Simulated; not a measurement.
## Relaxation of RaAlGeH (space group P3m1, from a cell of BaAlGeH), step by step

Computed with an electronic-structure code (plane waves, PAW, 600 eV cutoff): PBE, scalar-relativistic, no spin polarisation, Γ-centred 6×6×4 mesh, 0.05 eV Gaussian smearing. The datasets are the program's generated set soft_2.

The structure was built from a prototype; whether the compound forms in it isn't claimed.

```yaml
crystal:
  lattice:
    - [4.6366717025, 1.0e-10, 0.0]
    - [-2.3183358513, 4.0154754833, 0.0]
    - [0.0, 0.0, 5.5664103112]
  atoms:
    - { symbol: Ra, position: [0.0, 0.0, 0.0] }
    - { symbol: Al, position: [0.6666666667, 0.3333333333, 0.5395] }
    - { symbol: Ge, position: [0.3333333333, 0.6666666667, 0.4551] }
    - { symbol: H, position: [0.6666666667, 0.3333333333, 0.8703] }
basis:
  ecutwfc: 600
  ecutrho_ratio: 5
kpoints:
  mp_grid: { grid: [6, 6, 4] }
hamiltonian:
  xc: pbe
scf:
  occupations: { method: gaussian, width: 0.05 }
output:
  forces: true
  stress: true
  eigenvalues: true
relax:
  f_tol: 0.04
  max_steps: 40
  cell: { stress_tol: 0.4, fix: [volume] }
```

Launched as:
```sh
dft run input.yaml --threads 2 --pin off --max-ram 2662MiB --backend cpu --events-out ev --progress --plain --runs-dir out
```

Positions (Å) and forces (eV/Å) at the first step:

```xyz
4
Lattice="4.637 0.000 0.000 -2.318 4.015 0.000 0.000 0.000 5.566" Properties=species:S:1:pos:R:3:forces:R:3 pbc="T T T"
Ra    0.000    0.000    0.000    0.000    0.000    0.044
Al    2.318    1.338    3.003    0.000    0.000    0.402
Ge    0.000    2.677    2.533    0.000    0.000   -0.011
H     2.318    1.338    4.844    0.000    0.000   -0.436
```

Task: Where does the relaxation end?

Result: After 4 further evaluations the energy is 12.7 meV/atom lower and the largest force component 0.012 eV/Å; space group P3m1. The volume was held, and the pressure there is -3.8 GPa, so this isn't the equilibrium cell, whose volume is 23.1 against 25.9 Å³/atom here.
```xyz
4
Lattice="4.560 0.000 0.000 -2.280 3.949 0.000 0.000 0.000 5.756" Properties=species:S:1:pos:R:3 pbc="T T T"
Ra    0.000    0.000    0.056
Al    2.280    1.316    3.148
Ge    0.000    2.633    2.630
H     2.280    1.316    4.900
```

The course:

```csv
step,E − E(end) (meV/atom),largest force component (eV/Å),P (GPa),a (Å),b (Å),c (Å),accepted
1,12.72,0.436,-4.41,4.637,4.637,5.566,yes
2,0.22,0.068,-3.78,4.554,4.554,5.771,yes
3,0.85,0.133,-3.79,4.559,4.559,5.759,no
4,0.00,0.012,-3.82,4.560,4.560,5.756,yes
5,0.00,0.012,-3.82,4.560,4.560,5.756,yes
```

Late in the path the plane-wave basis is renewed for the changed cell, which shifts energy and pressure at the same geometry (Pulay error), so rows before the renewal hold an offset.

Step 3 in full:

```xyz
4
Lattice="4.559 0.000 0.000 -2.279 3.948 0.000 0.000 0.000 5.759" Properties=species:S:1:pos:R:3:forces:R:3 pbc="T T T"
Ra    0.000    0.000    0.103    0.000    0.000   -0.106
Al    2.279    1.316    3.131    0.000    0.000    0.133
Ge    0.000    2.632    2.617    0.000    0.000   -0.005
H     2.279    1.316    4.887    0.000    0.000   -0.021
```

No spin–orbit coupling, a notable omission for heavy elements. The k-mesh is coarse, so small energy differences aren't converged.

Wall times with 4 atoms in the input: PBE fixed-volume relaxation, 98 s; PBE single point, 3.4 min. They ran on 2 threads (processor not recorded). Each time covers all that its run computed. The program was a development build.
